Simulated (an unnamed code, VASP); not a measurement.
One calculation of CsI, two programs

File POSCAR:

```
CsI
1.0
    0.0128475959      3.8932108931      3.8932108931
    3.8932108931      0.0128475959      3.8932108931
    3.8932108931      3.8932108931      0.0128475959
Cs I
1 1
Direct
    0.0000000000      0.0000000000      0.0000000000
    0.5000000000      0.5000000000      0.5000000000
```

INCAR.step1

```
PREC = Accurate ; ENCUT = 520
EDIFF = 1E-5 ; ISMEAR = 0
SIGMA = 0.01 ; LREAL = False
LASPH = True ; NELM = 100
ALGO = Normal ; ISIF = 2
LWAVE = True ; LCHARG = False
NBANDS = 15 ; GGA = PE
```

File INCAR.step2:

```
PREC = Accurate ; ENCUT = 520
EDIFF = 1E-6 ; ISMEAR = 0
SIGMA = 0.01 ; LREAL = False
LASPH = True ; NELM = 100
ALGO = Normal ; ISIF = 2
LWAVE = False ; LCHARG = False
GGA = PE ; LHFCALC = True
HFSCREEN = 0.2079 ; PRECFOCK = Normal
NBANDS = 15 ; ISTART = 1
```

Contents of KPOINTS:

```
Automatic mesh
0
Gamma
  4 4 4
```

Input for the unnamed code:

```yaml
crystal:
  lattice:
    - [0.0128475959, 3.8932108931, 3.8932108931]
    - [3.8932108931, 0.0128475959, 3.8932108931]
    - [3.8932108931, 3.8932108931, 0.0128475959]
  atoms:
    - { symbol: Cs, position: [0.0, 0.0, 0.0] }
    - { symbol: I, position: [0.5, 0.5, 0.5] }
kpoints:
  mp_grid: { grid: [4, 4, 4] }
  band_path:
    path:
      - [0.0, 0.0, 0.0]
      - [0.5, 0.0, 0.5]
      - [0.625, 0.25, 0.625]
      - [0.375, 0.375, 0.75]
      - [0.5, 0.5, 0.5]
      - [0.5, 0.25, 0.75]
    npoints: 1
hamiltonian:
  xc: hse06
scf:
  occupations: { method: fixed }
  n_extra_bands: 4
output:
  forces: true
  stress: true
  eigenvalues: true
  write_density: true
  write_potential: true
  elf: true
  volumetric_format: npy
```

Change from the starting cell: epitaxial_111 strain -0.3%.

Alike in both runs: task single point; functional HSE06; k mesh 4 × 4 × 4; no spin polarisation.

```csv
,VASP,unnamed code
version,VASP 6.6.1,unnamed code
potentials or method,"VASP PAW PBE potentials, release 64 (Cs_sv, I)","plane waves, PAW"
plane-wave cutoff (eV),520,420
occupations,"gaussian, width 0.01 eV",fixed
valence electrons in the cell,16,26
```

```tsv
	VASP	unnamed code	unnamed code less VASP
gap on the k mesh at the Fermi level (eV)	4.88	4.90	+0.013
pressure (GPa)	0.1	0.2	+0.01
```

The two sets of potentials don't hold the same shells in valence. The unnamed code warned: «stress_exchange_threshold_loose».

Caveats: the PAW data sets were made with another functional, which shifts forces and pressure a little (VASP); spin-orbit coupling is left out, which moves the levels of the heavy elements.

Cost of the runs:

- unnamed code: 152 s of wall time on 4 threads (processor not recorded), started by `dft run input.yaml --threads 4 --pin off --max-ram 3686MiB --backend cpu --events-out ev --progress --plain --runs-dir out`.

Each run was timed once on a shared host, so it is rough. A run may also have computed things that aren't shown. The unnamed code was a development build.
